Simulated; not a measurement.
Eigenvalues along a path: LuBi (rocksalt type)

```xyz
2
Lattice="0.0000 2.3891 2.3891 2.3891 0.0000 2.3891 2.3891 2.3891 0.0000" Properties=species:S:1:pos:R:3 pbc="T T T"
Lu    0.0000    0.0000    0.0000
Bi    2.3891    2.3891    2.3891
```

The cell comes from a relaxation on PAW files under the same functional, begun from a prototype that needn't be the stable phase.

Computed with an electronic-structure code; functional PBE, scalar-relativistic. Settings: a Γ-centred 11×11×11 k mesh, Fermi–Dirac smearing of 0.1 eV, no spin polarisation. Methods: PAW: frozen-core files, cutoff 420 eV.

This run: volume at 0.45 of the series' base cell.

Spin–orbit coupling is left out, which matters for the heavy atoms. The structure type is held throughout; the real material can change phase at far lower pressure.

Path points, in fractions of the reciprocal vectors: Γ (0.000, 0.000, 0.000), X (0.500, 0.000, 0.500), U (0.625, 0.250, 0.625), K (0.375, 0.375, 0.750), L (0.500, 0.500, 0.500), W (0.500, 0.250, 0.750). The distance column jumps between branches of the path. Levels in eV from the Fermi level; bands 5 to 22, counted from the lowest band of the run. The gap is zero, the pressure 234.4 GPa.

```
# k(1/Å) point b5 b6 b7 b8 b9 b10 b11 b12 b13 b14 b15 b16 b17 b18 b19 b20 b21 b22
0.000 Γ -24.80 -24.80 -24.48 -24.48 -24.48 -16.48 -5.37 -5.37 -5.37 -5.28 -5.04 -5.04 -5.04 0.29 0.29 0.29 3.43 3.43
0.164 - -24.79 -24.57 -24.49 -24.45 -24.45 -16.27 -5.39 -5.37 -5.37 -5.27 -5.05 -5.04 -5.04 0.02 0.08 0.08 1.39 3.48
0.329 - -24.77 -24.51 -24.36 -24.36 -24.14 -15.68 -5.46 -5.35 -5.35 -5.25 -5.07 -5.05 -5.05 -1.02 -0.58 -0.32 -0.32 3.63
0.493 - -24.75 -24.54 -24.26 -24.26 -23.81 -14.84 -5.60 -5.33 -5.33 -5.22 -5.09 -5.07 -5.07 -2.99 -1.23 -0.63 -0.63 3.87
0.657 - -24.72 -24.58 -24.17 -24.17 -23.70 -14.02 -5.82 -5.31 -5.31 -5.18 -5.13 -5.09 -5.09 -4.20 -1.82 -0.69 -0.69 4.19
0.822 - -24.68 -24.61 -24.11 -24.11 -23.81 -13.56 -5.87 -5.29 -5.29 -5.16 -5.13 -5.13 -5.13 -4.67 -2.31 -0.45 -0.45 4.57
0.986 - -24.66 -24.64 -24.09 -24.09 -24.08 -13.53 -5.55 -5.29 -5.29 -5.19 -5.15 -5.15 -5.08 -4.70 -2.67 0.02 0.02 4.97
1.151 - -24.66 -24.64 -24.39 -24.08 -24.08 -13.67 -5.35 -5.29 -5.29 -5.21 -5.17 -5.17 -5.05 -4.35 -2.89 0.56 0.56 5.29
1.315 X -24.67 -24.63 -24.53 -24.08 -24.08 -13.75 -5.32 -5.29 -5.29 -5.22 -5.17 -5.17 -5.03 -4.12 -2.97 0.82 0.82 5.37
1.373 - -24.67 -24.61 -24.52 -24.08 -24.08 -13.73 -5.32 -5.30 -5.29 -5.22 -5.17 -5.17 -5.03 -4.13 -2.99 0.75 0.80 5.33
1.431 - -24.65 -24.56 -24.50 -24.09 -24.08 -13.67 -5.31 -5.30 -5.29 -5.21 -5.17 -5.17 -5.03 -4.14 -3.08 0.54 0.75 5.23
1.489 - -24.63 -24.47 -24.46 -24.09 -24.08 -13.57 -5.31 -5.31 -5.29 -5.21 -5.17 -5.17 -5.03 -4.17 -3.24 0.24 0.70 5.06
1.547 - -24.60 -24.43 -24.35 -24.10 -24.08 -13.44 -5.33 -5.30 -5.29 -5.21 -5.16 -5.16 -5.03 -4.21 -3.46 -0.12 0.66 4.85
1.606 - -24.57 -24.38 -24.21 -24.10 -24.08 -13.27 -5.36 -5.29 -5.28 -5.20 -5.16 -5.16 -5.03 -4.25 -3.74 -0.52 0.67 4.60
1.664 - -24.54 -24.32 -24.11 -24.08 -24.05 -13.08 -5.41 -5.27 -5.27 -5.20 -5.15 -5.15 -5.03 -4.30 -4.06 -0.92 0.74 4.33
1.722 - -24.51 -24.26 -24.12 -24.08 -23.89 -12.86 -5.50 -5.27 -5.26 -5.19 -5.14 -5.14 -5.03 -4.39 -4.34 -1.33 0.87 4.05
1.780 U -24.48 -24.21 -24.13 -24.08 -23.73 -12.63 -5.66 -5.26 -5.24 -5.18 -5.13 -5.13 -5.04 -4.67 -4.38 -1.71 1.06 3.76
2.585 K -24.48 -24.21 -24.13 -24.08 -23.73 -12.63 -5.66 -5.26 -5.24 -5.18 -5.13 -5.13 -5.04 -4.67 -4.38 -1.71 1.06 3.76
2.759 - -24.40 -24.18 -24.09 -24.06 -23.29 -11.94 -6.56 -5.24 -5.20 -5.16 -5.10 -5.09 -5.06 -5.02 -4.42 -2.69 1.91 2.92
2.934 - -24.35 -24.23 -24.12 -23.98 -23.02 -11.69 -7.18 -5.24 -5.19 -5.13 -5.13 -5.11 -5.06 -4.98 -4.25 -3.25 2.17 3.00
3.108 - -24.35 -24.29 -24.17 -23.98 -22.97 -12.31 -6.82 -5.26 -5.23 -5.15 -5.14 -5.11 -5.05 -4.78 -3.84 -3.25 1.54 3.73
3.282 - -24.39 -24.35 -24.24 -24.04 -23.18 -13.44 -6.04 -5.30 -5.28 -5.18 -5.12 -5.08 -5.05 -4.19 -3.20 -2.66 1.06 3.46
3.457 - -24.48 -24.40 -24.32 -24.17 -23.60 -14.60 -5.61 -5.34 -5.32 -5.22 -5.10 -5.06 -5.05 -2.90 -2.34 -1.58 0.71 2.82
3.631 - -24.59 -24.44 -24.40 -24.32 -24.12 -15.59 -5.46 -5.36 -5.35 -5.25 -5.07 -5.05 -5.05 -1.31 -1.26 -0.08 0.47 2.40
3.805 - -24.73 -24.59 -24.47 -24.46 -24.44 -16.25 -5.39 -5.37 -5.37 -5.27 -5.05 -5.04 -5.04 -0.25 -0.03 0.33 1.75 2.69
3.980 Γ -24.80 -24.80 -24.48 -24.48 -24.48 -16.48 -5.37 -5.37 -5.37 -5.28 -5.04 -5.04 -5.04 0.29 0.29 0.29 3.43 3.43
4.122 - -24.70 -24.70 -24.47 -24.47 -24.46 -16.33 -5.39 -5.37 -5.37 -5.27 -5.05 -5.05 -5.04 -0.16 0.24 0.24 2.48 2.48
4.264 - -24.50 -24.50 -24.40 -24.38 -24.38 -15.88 -5.42 -5.36 -5.36 -5.26 -5.06 -5.06 -5.04 -1.22 -0.15 -0.15 1.67 1.67
4.407 - -24.42 -24.42 -24.33 -24.08 -24.08 -15.18 -5.51 -5.34 -5.34 -5.23 -5.07 -5.07 -5.04 -2.49 -1.03 -1.03 1.58 1.58
4.549 - -24.36 -24.36 -24.25 -23.73 -23.73 -14.30 -5.71 -5.32 -5.32 -5.21 -5.09 -5.09 -5.04 -3.69 -2.02 -2.02 1.84 1.84
4.692 - -24.31 -24.31 -24.17 -23.41 -23.41 -13.29 -6.26 -5.27 -5.27 -5.18 -5.10 -5.10 -5.03 -4.52 -2.90 -2.90 2.22 2.22
4.834 - -24.26 -24.26 -24.10 -23.15 -23.15 -12.20 -7.23 -5.21 -5.21 -5.16 -5.11 -5.11 -5.03 -4.85 -3.60 -3.60 2.63 2.63
4.976 - -24.23 -24.23 -24.06 -22.98 -22.98 -11.14 -8.29 -5.15 -5.15 -5.15 -5.09 -5.09 -5.03 -4.96 -4.08 -4.08 2.94 2.94
5.119 L -24.22 -24.22 -24.05 -22.92 -22.92 -10.50 -8.94 -5.14 -5.14 -5.14 -5.05 -5.05 -5.03 -4.98 -4.27 -4.27 3.07 3.07
5.235 - -24.22 -24.22 -24.05 -22.98 -22.94 -10.59 -8.83 -5.15 -5.14 -5.14 -5.06 -5.06 -5.05 -4.99 -4.23 -4.18 3.04 3.07
5.351 - -24.24 -24.21 -24.06 -23.15 -23.00 -10.84 -8.51 -5.15 -5.15 -5.14 -5.10 -5.07 -5.07 -5.01 -4.14 -3.94 3.01 3.02
5.467 - -24.26 -24.21 -24.07 -23.39 -23.10 -11.18 -8.01 -5.17 -5.16 -5.15 -5.13 -5.09 -5.08 -5.03 -4.08 -3.61 2.82 3.08
5.583 - -24.29 -24.21 -24.08 -23.68 -23.22 -11.55 -7.39 -5.19 -5.18 -5.15 -5.14 -5.10 -5.08 -5.04 -4.08 -3.28 2.57 3.24
5.700 - -24.33 -24.22 -24.08 -23.95 -23.35 -11.89 -6.71 -5.21 -5.20 -5.16 -5.15 -5.07 -5.07 -5.04 -4.14 -3.07 2.46 3.40
5.816 - -24.40 -24.24 -24.15 -24.08 -23.46 -12.16 -6.09 -5.22 -5.22 -5.17 -5.17 -5.06 -5.04 -4.95 -4.21 -3.11 2.68 3.53
5.932 - -24.51 -24.25 -24.23 -24.08 -23.54 -12.32 -5.71 -5.23 -5.23 -5.17 -5.17 -5.06 -5.03 -4.63 -4.26 -3.42 3.21 3.59
6.048 W -24.55 -24.25 -24.25 -24.08 -23.57 -12.38 -5.61 -5.24 -5.24 -5.18 -5.18 -5.06 -5.03 -4.29 -4.29 -3.74 3.60 3.60
6.131 - -24.55 -24.31 -24.20 -24.08 -23.60 -12.45 -5.58 -5.24 -5.24 -5.18 -5.18 -5.06 -5.03 -4.34 -4.18 -3.61 3.21 3.97
6.213 - -24.55 -24.38 -24.16 -24.08 -23.69 -12.64 -5.51 -5.25 -5.24 -5.18 -5.18 -5.08 -5.03 -4.35 -4.03 -3.21 2.78 4.29
6.295 - -24.56 -24.45 -24.13 -24.08 -23.84 -12.89 -5.44 -5.27 -5.26 -5.19 -5.18 -5.11 -5.03 -4.32 -3.83 -2.59 2.34 4.58
6.377 - -24.56 -24.52 -24.11 -24.08 -24.02 -13.16 -5.38 -5.28 -5.27 -5.20 -5.18 -5.13 -5.03 -4.27 -3.61 -1.80 1.90 4.83
6.459 - -24.58 -24.56 -24.22 -24.10 -24.08 -13.40 -5.34 -5.30 -5.28 -5.21 -5.18 -5.15 -5.03 -4.22 -3.39 -0.94 1.49 5.05
6.541 - -24.63 -24.57 -24.41 -24.09 -24.08 -13.59 -5.31 -5.31 -5.29 -5.21 -5.17 -5.16 -5.03 -4.17 -3.18 -0.10 1.14 5.22
6.624 - -24.66 -24.60 -24.51 -24.08 -24.08 -13.71 -5.32 -5.30 -5.29 -5.22 -5.17 -5.17 -5.03 -4.13 -3.02 0.56 0.90 5.33
6.706 X -24.67 -24.63 -24.53 -24.08 -24.08 -13.75 -5.32 -5.29 -5.29 -5.22 -5.17 -5.17 -5.03 -4.12 -2.97 0.82 0.82 5.37
```

Cost: the run behind this (2 atoms in its input) needed 5.3 s of wall time on one thread of Arm Neoverse V1, with a peak memory of 0.34 GiB. The command was `dft run input.yaml --threads 1 --pin off --max-ram 2048MiB --backend cpu --events-out ev --progress --plain --runs-dir out`. The host was shared, and the program was a development build.
